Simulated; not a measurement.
**In4SbAs3 and its competing phases**

The calculation used DFT PBE, scalar-relativistic, plane waves, PAW. Settings: cutoff 420 eV, Γ-centred meshes spaced at most about 0.3 Å⁻¹, and about 0.25 Å⁻¹ or finer for metals (2π included), Gaussian smearing. No spin polarisation.

The zero of energy is the elements' standard structures at the same level; no fitted shifts are applied.

All energies are static (0 K, no zero-point motion). The k mesh leaves some 4 meV/atom of noise in the energy of each metallic cell. Spin–orbit coupling, which can matter for Sb, is left out. The reference form of As is held partly by dispersion forces, which this level lacks.

The competitors are the elements and 9 reference phases of this chemical system (from databases or known types, among them In2Sb, In2SbAs, In3As, In3Sb, In5Sb3, InAs, InSb, InSb3), relaxed at the same level; other known phases may be missing.

The candidate was reached from: Sb and As ordered on zinc blende sites.

```
In Sb As
1.0
     4.45647    0.00000    0.00000
     0.00000    4.45647    0.00000
     0.00000    0.00000   12.58951
In Sb As
4 1 3
Direct
  0.50000 0.00000 0.87962
  0.00000 0.50000 0.12038
  0.50000 0.00000 0.36192
  0.00000 0.50000 0.63808
  0.50000 0.50000 0.50000
  0.00000 0.00000 0.24111
  0.00000 0.00000 0.75889
  0.50000 0.50000 0.00000
```

Question: Is it stable, and against what?

Answer: Not stable. Its formation energy is -0.200 eV/atom. The lowest competing mixture at this composition is this:

```json
{"phase": "InAs", "space group": "F-43m (No. 216)", "source": "COD", "share of atoms": "0.7500", "ΔE_f (eV/atom)": "-0.244"}
{"phase": "InSb", "space group": "F-43m (No. 216)", "source": "COD", "share of atoms": "0.2500", "ΔE_f (eV/atom)": "-0.128"}
```

The mixture lies at -0.215 eV/atom, and the candidate lies 15 meV/atom above it. The candidate matches no cell in the subsets of the Crystallography Open Database and the Materials Project at hand. That margin is within the range where metastable phases are often made. Checks: phonons real on a 2×2×1 q mesh, imaginary between its points (to 16i cm⁻¹, which can come from the interpolation).
